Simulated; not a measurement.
The guess for As3Se was proposed by analogy with related compounds (P-3m1, No. 164). Its size is a guess.

```yaml
crystal:
  lattice:
    - [7.60000, 0.00000, 0.00000]
    - [-3.80000, 6.58179, 0.00000]
    - [0.00000, 0.00000, 3.80000]
  atoms:
    - { symbol: As, position: [0.16667, 0.33333, 0.16500] }
    - { symbol: As, position: [0.16667, 0.83333, 0.16500] }
    - { symbol: As, position: [0.66667, 0.83333, 0.16500] }
    - { symbol: As, position: [0.83333, 0.16667, 0.83500] }
    - { symbol: As, position: [0.83333, 0.66667, 0.83500] }
    - { symbol: As, position: [0.33333, 0.16667, 0.83500] }
    - { symbol: Se, position: [0.33333, 0.66667, 0.83500] }
    - { symbol: Se, position: [0.66667, 0.33333, 0.16500] }
```

Theory: DFT PBE, scalar-relativistic, plane waves, PAW. Cutoff 420 eV, Gaussian smearing, Γ-centred meshes. Cell and atoms relax first on a coarse mesh, the cell is then made exact in the group found at 0.06 to 0.08 Å, and last on a converged mesh; the steps can't lower the symmetry of their start. No spin polarisation.

A guess keeps its type if space group and coordination stay and the shape of the cell changes little (axis ratios within about 15 %, angles within 6°); the volume may change.

**Question.** Does this structure survive the relaxation?

**Answer.** It keeps its type. The symmetry stays P-3m1 (No. 164). The volume per atom grows by 6.2 %, from 23.8 to 25.2 Å³. The shortest distance goes from 2.53 Å (As–Se and As–As) to 2.48 Å (As–As). The ratio c/a of the conventional cell changes by a factor of 1.15. Counting neighbours within 15 % of an atom's shortest distance, the start has As 3, Se 3 and the end As 3, Se 3.

Formation energies are uncorrected and refer to the elements' standard structures at the same level.

**Question.** At what energy does it end?

**Answer.** +0.08 eV/atom. It can't be a ground state, since the elements alone are lower.

The last run used a 6×6×8 mesh (in the run's order of axes) for its 8-atom cell and Gaussian smearing of 0.10 eV. Weakly bound directions are ill-defined at this level, which has no dispersion term. The reference forms of As and Se are held partly by dispersion forces, which this level lacks. Symmetry constrained the relaxation, so the result can be a saddle point. Another cell of the same search, in P2_1/m, lies 38 meV/atom lower, so this cell isn't the stable form at this level.

Run times: 3 of the runs behind this (PBE cell relaxation; inputs of 8 atoms) took 2.3 to 5.8 min of wall time each, on 1 to 4 threads of AMD EPYC 7571. Launch command of the longest: `dft run input.yaml --threads 1 --pin off --max-ram 2560MiB --backend cpu --events-out ev --progress --plain --runs-dir out`. The hosts were shared, so the times are rough. The program was a development build.
